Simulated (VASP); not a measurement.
# LuSb in VASP: relaxing the cell with several functionals

Where does LuSb in the zincblende structure come to rest with PBE and PBEsol? This is a trial cell built on a prototype, not taken from a measured structure, and it needn't be the compound's ground state.

Program: VASP 6.6.1. PAW datasets, plane waves, zero pressure. Simulation only: spin-unpolarised, and no claim that this is the phase found in nature.

### Step 1. Starting point

Space group F-43m (No. 216), cubic; a = 7.367 Å in the conventional setting, 49.97 Å³ an atom. Lu has 4 Sb at 3.19 Å; Sb has 4 Lu at 3.19 Å.

As a file:

```cif
data_structure
_symmetry_space_group_name_H-M 'F-43m'
_symmetry_Int_Tables_number 216
_cell_length_a 7.3665
_cell_length_b 7.3665
_cell_length_c 7.3665
_cell_angle_alpha 90.000
_cell_angle_beta 90.000
_cell_angle_gamma 90.000
_cell_volume 399.75
loop_
_atom_site_label
_atom_site_type_symbol
_atom_site_symmetry_multiplicity
_atom_site_Wyckoff_symbol
_atom_site_fract_x
_atom_site_fract_y
_atom_site_fract_z
_atom_site_occupancy
Lu1 Lu 4 a 0.00000 0.00000 0.00000 1
Sb1 Sb 4 d 0.25000 0.25000 0.75000 1
```

### Step 2. Relaxing with PBE

Input file INCAR:

```
ENCUT = 600.000000
SIGMA = 0.020000
EDIFF = 1.00e-07
EDIFFG = -5.00e-03
GGA = PE
PREC = Accurate
IBRION = 2
ISIF = 3
ISMEAR = -1
NBANDS = 14
NELM = 120
NSW = 40
LASPH = .TRUE.
LCHARG = .FALSE.
LWAVE = .FALSE.
LREAL = .FALSE.
```

Input file KPOINTS:

```
KPOINTS created by Atomic Simulation Environment
0
Gamma
6 6 6
0 0 0
```

Input file POSCAR:

```
Lu Sb
 1.0000000000000000
     0.0000000000000000    3.6832637773000001    3.6832637773000001
     3.6832637773000001    0.0000000000000000    3.6832637773000001
     3.6832637773000001    3.6832637773000001    0.0000000000000000
 Lu  Sb
   1   1
Cartesian
  0.0000000000000000  0.0000000000000000  0.0000000000000000
  1.8416318886500000  1.8416318886500000  1.8416318886500000
```

Potentials: the recommended PBE PAW datasets, 14 valence electrons in the neutral cell.

Run with:

```console
$ mpirun -np 1 vasp_std
```

The first run moved the cell so far that it was started again from its end, on a fresh basis. The second run's POSCAR:

```
Lu Sb
 1.0000000000000000
    -0.0000000000000000    3.4219190846341085    3.4219190846341085
     3.4219190846341085   -0.0000000000000000    3.4219190846341085
     3.4219190846341085    3.4219190846341085    0.0000000000000000
 Lu  Sb
   1   1
Cartesian
  0.0000000000000000  0.0000000000000000  0.0000000000000000
  1.7109595423170543  1.7109595423170543  1.7109595423170543
```

The files below are the second run's.

Printed to the terminal (iteration lines stand in OSZICAR):

```text
POSCAR found type information on POSCAR LuSb
 POSCAR found :  2 types and       2 ions
 LDA part: xc-table for (Slater+PW92), standard interpolation
 POSCAR, INCAR and KPOINTS ok, starting setup
 FFT: planning ... GRIDC
 FFT: planning ... GRID_SOFT
 FFT: planning ... GRID
 WAVECAR not read
 WARNING: random wavefunctions but no delay for mixing, default for NELMDL
 entering main loop
 curvature:   0.00 expect dE= 0.000E+00 dE for cont linesearch  0.000E+00
 search vector abs. value=  0.354E-05
 reached required accuracy - stopping structural energy minimisation
```

OSZICAR:

```text
N       E                     dE             d eps       ncg     rms          rms(c)
DAV:   1     0.443217182960E+02    0.44322E+02   -0.64272E+03   672   0.983E+02
DAV:   2    -0.777396601710E+01   -0.52096E+02   -0.48008E+02   764   0.344E+02
DAV:   3    -0.100951408563E+02   -0.23212E+01   -0.23053E+01   702   0.476E+01
DAV:   4    -0.101236051190E+02   -0.28464E-01   -0.28438E-01   630   0.440E+00
DAV:   5    -0.101245979109E+02   -0.99279E-03   -0.99274E-03   668   0.813E-01    0.171E+01
DAV:   6    -0.966572164771E+01    0.45888E+00   -0.68925E-01   762   0.864E+00    0.110E+01
DAV:   7    -0.964796367101E+01    0.17758E-01   -0.45586E-01   808   0.754E+00    0.199E+00
DAV:   8    -0.963695435037E+01    0.11009E-01   -0.70698E-02   814   0.331E+00    0.317E-01
DAV:   9    -0.963704238733E+01   -0.88037E-04   -0.34526E-03   770   0.646E-01    0.164E-01
DAV:  10    -0.963732490104E+01   -0.28251E-03   -0.40771E-04   748   0.130E-01    0.659E-02
DAV:  11    -0.963735806662E+01   -0.33166E-04   -0.18783E-04   726   0.166E-01    0.517E-02
DAV:  12    -0.963736533292E+01   -0.72663E-05   -0.18167E-05   724   0.353E-02    0.231E-02
DAV:  13    -0.963736362492E+01    0.17080E-05   -0.54006E-06   756   0.279E-02    0.201E-03
DAV:  14    -0.963736356398E+01    0.60942E-07   -0.64555E-07   762   0.852E-03
   1 F= -.96373636E+01 E0= -.96373636E+01  d E =-.963736E+01
```

From OUTCAR:

```text
k-points           NKPTS =     16   k-points in BZ     NKDIM =     16   number of bands    NBANDS=     14

   NELECT =      14.0000    total number of electrons

   dimension x,y,z NGX =    40 NGY =   40 NGZ =   40
   dimension x,y,z NGXF=    80 NGYF=   80 NGZF=   80

  energy-cutoff  :      600.00
  volume of cell :       80.14
      direct lattice vectors                 reciprocal lattice vectors
     0.000000000  3.421919085  3.421919085    -0.146116839  0.146116839  0.146116839
     3.421919085  0.000000000  3.421919085     0.146116839 -0.146116839  0.146116839
     3.421919085  3.421919085  0.000000000     0.146116839  0.146116839 -0.146116839

 k-points in reciprocal lattice and weights: KPOINTS created by Atomic Simulation Env
   0.00000000  0.00000000  0.00000000       0.005
   0.16666667  0.00000000  0.00000000       0.037
   0.33333333  0.00000000  0.00000000       0.037
   0.50000000  0.00000000  0.00000000       0.019
   0.16666667  0.16666667  0.00000000       0.028
   0.33333333  0.16666667  0.00000000       0.111
   0.50000000  0.16666667  0.00000000       0.111
  -0.33333333  0.16666667  0.00000000       0.111
[... 8 more k-points ...]

 E-fermi :   2.0217

 k-point     1 :       0.0000    0.0000    0.0000
  band No.  band energies     occupation
      1     -25.0440      2.00000
      2     -25.0440      2.00000
      3     -25.0440      2.00000
      4      -6.5829      2.00000
      5       1.1579      2.00000
      6       1.1579      2.00000
      7       1.1579      2.00000
      8       4.2396      0.00000
      9       4.7014      0.00000
     10       4.7014      0.00000
     11       8.1603      0.00000
     12       8.1603      0.00000
     13       8.1603      0.00000
     14       8.7416      0.00000

 k-point     2 :       0.1667    0.0000    0.0000
  band No.  band energies     occupation
      1     -25.0483      2.00000
      2     -25.0447      2.00000
      3     -25.0447      2.00000
      4      -6.4289      2.00000
      5       0.5756      2.00000
      6       1.2187      2.00000
      7       1.2187      2.00000
      8       4.5942      0.00000
      9       4.5942      0.00000
     10       5.1184      0.00000
     11       6.7165      0.00000
     12       7.9046      0.00000
     13       7.9046      0.00000
     14       8.4627      0.00000

 k-point     3 :       0.3333    0.0000    0.0000
  band No.  band energies     occupation
      1     -25.0569      2.00000
      2     -25.0460      2.00000
      3     -25.0460      2.00000
      4      -6.0871      2.00000
      5      -0.2155      2.00000
      6       1.3175      2.00000
      7       1.3175      2.00000
      8       4.6565      0.00000
      9       4.6565      0.00000
     10       4.9624      0.00000
     11       6.2033      0.00000
     12       6.8938      0.00000
     13       6.8938      0.00000
     14       8.9676      0.00000

 k-point     4 :       0.5000    0.0000    0.0000
  band No.  band energies     occupation
      1     -25.0611      2.00000
      2     -25.0467      2.00000
      3     -25.0467      2.00000
      4      -5.8944      2.00000
      5      -0.5408      2.00000
      6       1.3520      2.00000
      7       1.3520      2.00000
      8       4.3200      0.00000
      9       4.9399      0.00000
     10       4.9399      0.00000
     11       6.1871      0.00000
     12       6.1871      0.00000
     13       6.2968      0.00000
     14      10.3823      0.00000

[... the tables of k-points 5 to 16 left out ...]

  Total       -0.0069971     -0.0069971     -0.0069971      0.0000000      0.0000000      0.0000000
  in kB       -0.1398903     -0.1398903     -0.1398903      0.0000000      0.0000000      0.0000000
  external PRESSURE =      -0.1398903 kB  Pullay stress =       0.0000000 kB

 POSITION                                       TOTAL-FORCE (eV/Angst)
 -----------------------------------------------------------------------------------
      0.00000      0.00000      0.00000         0.000000      0.000000      0.000000
      1.71096      1.71096      1.71096        -0.000000     -0.000000     -0.000000
 -----------------------------------------------------------------------------------
    total drift:                               -0.000000     -0.000000     -0.000000

  FREE ENERGIE OF THE ION-ELECTRON SYSTEM (eV)
  ---------------------------------------------------
  free  energy   TOTEN  =        -9.6373635640 eV

  energy  without entropy=       -9.6373635640  energy(sigma->0) =       -9.63736356
```

CONTCAR

```
Lu Sb
   1.00000000000000
     0.0000000000000000    3.4219190846341085    3.4219190846341085
     3.4219190846341085    0.0000000000000000    3.4219190846341085
     3.4219190846341085    3.4219190846341085    0.0000000000000000
  Lu              Sb
     1     1
Direct
     0.0000000000000000    0.0000000000000000    0.0000000000000000
     0.2500000000000000    0.2500000000000000    0.2500000000000000

  0.00000000E+00  0.00000000E+00  0.00000000E+00
  0.00000000E+00  0.00000000E+00  0.00000000E+00
```

Wall time 30 s (1 MPI rank of Intel Xeon Platinum 8488C, shared host); peak memory 0.22 GiB.

```
                       before   after    change
                a (Å)   7.367   6.844   -7.10 %
     volume (Å³/atom)  49.969  40.069  -19.81 %
shortest distance (Å)   3.190   2.963   -7.10 %
          space group   F-43m   F-43m      same
```

### Step 3. PBEsol: cell and atoms

This run has another start. The cell comes from an earlier relaxation with PBE in another program.

INCAR: that of step 2 with these lines changed.

```diff
@@ -4,3 +4,3 @@
 EDIFFG = -5.00e-03
-GGA = PE
+GGA = PS
 PREC = Accurate
```

KPOINTS is that of step 2.

Input file POSCAR:

```
Lu Sb
 1.0000000000000000
     0.0000000000000000    3.4223054392095884    3.4223054392095884
     3.4223054392095880   -0.0000000000000000    3.4223054392095884
     3.4223054392095880    3.4223054392095884    0.0000000000000000
 Lu  Sb
   1   1
Cartesian
  0.0000000000000000  0.0000000000000000 -0.0000000000000000
  1.7111527196047938  1.7111527196047940  1.7111527196047940
```

Run with:

```console
$ mpirun -np 1 vasp_std
```

The first run moved the cell so far that it was started again from its end, on a fresh basis. The second run's POSCAR:

```
Lu Sb
 1.0000000000000000
    -0.0000000000000000    3.3738736078255620    3.3738736078255620
     3.3738736078255616    0.0000000000000000    3.3738736078255620
     3.3738736078255616    3.3738736078255620    0.0000000000000000
 Lu  Sb
   1   1
Cartesian
  0.0000000000000000  0.0000000000000000  0.0000000000000000
  1.6869368039127806  1.6869368039127812  1.6869368039127812
```

The files below are the second run's.

Printed to the terminal (iteration lines stand in OSZICAR):

```text
POSCAR found type information on POSCAR LuSb
 POSCAR found :  2 types and       2 ions
 -----------------------------------------------------------------------------
|                                                                             |
|                                                                             |
|     You enforced a specific xc type in the INCAR file but a different       |
|     I HOPE YOU KNOW WHAT YOU ARE DOING!                                     |
|                                                                             |
 -----------------------------------------------------------------------------

 LDA part: xc-table for (Slater+PW92), standard interpolation
 POSCAR, INCAR and KPOINTS ok, starting setup
 FFT: planning ... GRIDC
 FFT: planning ... GRID_SOFT
 FFT: planning ... GRID
 WAVECAR not read
 WARNING: random wavefunctions but no delay for mixing, default for NELMDL
 entering main loop
 curvature:   0.00 expect dE= 0.000E+00 dE for cont linesearch  0.000E+00
 search vector abs. value=  0.253E-07
 reached required accuracy - stopping structural energy minimisation
```

OSZICAR:

```text
N       E                     dE             d eps       ncg     rms          rms(c)
DAV:   1     0.414168726456E+02    0.41417E+02   -0.65153E+03   666   0.101E+03
DAV:   2    -0.869516983666E+01   -0.50112E+02   -0.46482E+02   762   0.325E+02
DAV:   3    -0.107841262919E+02   -0.20890E+01   -0.20786E+01   648   0.457E+01
DAV:   4    -0.108072509627E+02   -0.23125E-01   -0.23105E-01   662   0.398E+00
DAV:   5    -0.108081217662E+02   -0.87080E-03   -0.87076E-03   632   0.784E-01    0.182E+01
DAV:   6    -0.103651069917E+02    0.44301E+00   -0.62991E-01   750   0.830E+00    0.116E+01
DAV:   7    -0.103337621652E+02    0.31345E-01   -0.43116E-01   796   0.744E+00    0.182E+00
DAV:   8    -0.103208908122E+02    0.12871E-01   -0.68436E-02   810   0.319E+00    0.308E-01
DAV:   9    -0.103208385744E+02    0.52238E-04   -0.25741E-03   732   0.516E-01    0.162E-01
DAV:  10    -0.103209499203E+02   -0.11135E-03   -0.39363E-04   780   0.176E-01    0.801E-02
DAV:  11    -0.103209441038E+02    0.58165E-05   -0.11966E-04   780   0.142E-01    0.403E-02
DAV:  12    -0.103209460465E+02   -0.19427E-05   -0.87095E-06   762   0.260E-02    0.257E-02
DAV:  13    -0.103209451615E+02    0.88497E-06   -0.23541E-06   748   0.170E-02    0.148E-03
DAV:  14    -0.103209451062E+02    0.55328E-07   -0.31625E-07   658   0.736E-03
   1 F= -.10320945E+02 E0= -.10320945E+02  d E =-.103209E+02
```

From OUTCAR:

```text
k-points           NKPTS =     16   k-points in BZ     NKDIM =     16   number of bands    NBANDS=     14

   NELECT =      14.0000    total number of electrons

   dimension x,y,z NGX =    40 NGY =   40 NGZ =   40
   dimension x,y,z NGXF=    80 NGYF=   80 NGZF=   80

  energy-cutoff  :      600.00
  volume of cell :       76.81
      direct lattice vectors                 reciprocal lattice vectors
     0.000000000  3.373873608  3.373873608    -0.148197608  0.148197608  0.148197608
     3.373873608  0.000000000  3.373873608     0.148197608 -0.148197608  0.148197608
     3.373873608  3.373873608  0.000000000     0.148197608  0.148197608 -0.148197608

 k-points in reciprocal lattice and weights: KPOINTS created by Atomic Simulation Env
   0.00000000  0.00000000  0.00000000       0.005
   0.16666667 -0.00000000 -0.00000000       0.037
   0.33333333 -0.00000000 -0.00000000       0.037
   0.50000000 -0.00000000 -0.00000000       0.019
   0.16666667  0.16666667  0.00000000       0.028
   0.33333333  0.16666667 -0.00000000       0.111
   0.50000000  0.16666667  0.00000000       0.111
  -0.33333333  0.16666667  0.00000000       0.111
[... 8 more k-points ...]

 E-fermi :   2.0699

 k-point     1 :       0.0000    0.0000    0.0000
  band No.  band energies     occupation
      1     -24.7836      2.00000
      2     -24.7836      2.00000
      3     -24.7836      2.00000
      4      -6.6246      2.00000
      5       1.2191      2.00000
      6       1.2191      2.00000
      7       1.2191      2.00000
      8       4.4132      0.00000
      9       4.8272      0.00000
     10       4.8272      0.00000
     11       8.3930      0.00000
     12       8.3930      0.00000
     13       8.3930      0.00000
     14       9.1101      0.00000

 k-point     2 :       0.1667   -0.0000   -0.0000
  band No.  band energies     occupation
      1     -24.7891      2.00000
      2     -24.7844      2.00000
      3     -24.7844      2.00000
      4      -6.4569      2.00000
      5       0.6162      2.00000
      6       1.2858      2.00000
      7       1.2858      2.00000
      8       4.7084      0.00000
      9       4.7084      0.00000
     10       5.3270      0.00000
     11       6.9620      0.00000
     12       8.2208      0.00000
     13       8.2208      0.00000
     14       8.6621      0.00000

 k-point     3 :       0.3333   -0.0000   -0.0000
  band No.  band energies     occupation
      1     -24.8000      2.00000
      2     -24.7861      2.00000
      3     -24.7861      2.00000
      4      -6.0830      2.00000
      5      -0.2019      2.00000
      6       1.3924      2.00000
      7       1.3924      2.00000
      8       4.7741      0.00000
      9       4.7741      0.00000
     10       5.1199      0.00000
     11       6.4175      0.00000
     12       7.1536      0.00000
     13       7.1536      0.00000
     14       9.1698      0.00000

 k-point     4 :       0.5000   -0.0000   -0.0000
  band No.  band energies     occupation
      1     -24.8054      2.00000
      2     -24.7869      2.00000
      3     -24.7869      2.00000
      4      -5.8708      2.00000
      5      -0.5390      2.00000
      6       1.4283      2.00000
      7       1.4283      2.00000
      8       4.4436      0.00000
      9       5.0827      0.00000
     10       5.0827      0.00000
     11       6.3940      0.00000
     12       6.3940      0.00000
     13       6.4639      0.00000
     14      10.7020      0.00000

[... the tables of k-points 5 to 16 left out ...]

  Total        0.0005901      0.0005901      0.0005901     -0.0000000     -0.0000000     -0.0000000
  in kB        0.0123082      0.0123082      0.0123082     -0.0000000     -0.0000000     -0.0000000
  external PRESSURE =       0.0123082 kB  Pullay stress =       0.0000000 kB

 POSITION                                       TOTAL-FORCE (eV/Angst)
 -----------------------------------------------------------------------------------
      0.00000      0.00000      0.00000         0.000000      0.000000      0.000000
      1.68694      1.68694      1.68694        -0.000000     -0.000000     -0.000000
 -----------------------------------------------------------------------------------
    total drift:                               -0.000000     -0.000000     -0.000000

  FREE ENERGIE OF THE ION-ELECTRON SYSTEM (eV)
  ---------------------------------------------------
  free  energy   TOTEN  =       -10.3209451062 eV

  energy  without entropy=      -10.3209451061  energy(sigma->0) =      -10.32094511
```

CONTCAR

```
Lu Sb
   1.00000000000000
     0.0000000000000000    3.3738736078255620    3.3738736078255620
     3.3738736078255616    0.0000000000000000    3.3738736078255620
     3.3738736078255616    3.3738736078255620    0.0000000000000000
  Lu              Sb
     1     1
Direct
     0.0000000000000000    0.0000000000000000    0.0000000000000000
     0.2500000000000000    0.2500000000000000    0.2500000000000000

  0.00000000E+00  0.00000000E+00  0.00000000E+00
  0.00000000E+00  0.00000000E+00  0.00000000E+00
```

Wall time 35 s (1 MPI rank of Intel Xeon Platinum 8488C, shared host); peak memory 0.23 GiB.

|  | before | after | change |
| --- | --- | --- | --- |
| a (Å) | 6.845 | 6.748 | -1.42 % |
| volume (Å³/atom) | 40.083 | 38.405 | -4.19 % |
| shortest distance (Å) | 2.964 | 2.922 | -1.42 % |
| space group | F-43m | F-43m | same |

### Step 4. What came out

| level | a (Å) | volume (Å³/atom) | space group |
| --- | --- | --- | --- |
| PBE | 6.844 | 40.069 | F-43m |
| PBEsol | 6.748 | 38.405 | F-43m |

**Reading.** The PBE run changed the volume by -19.8 % from its own start of 49.97 Å³/atom. The volume spreads over 4.3 %, from PBEsol to PBE.
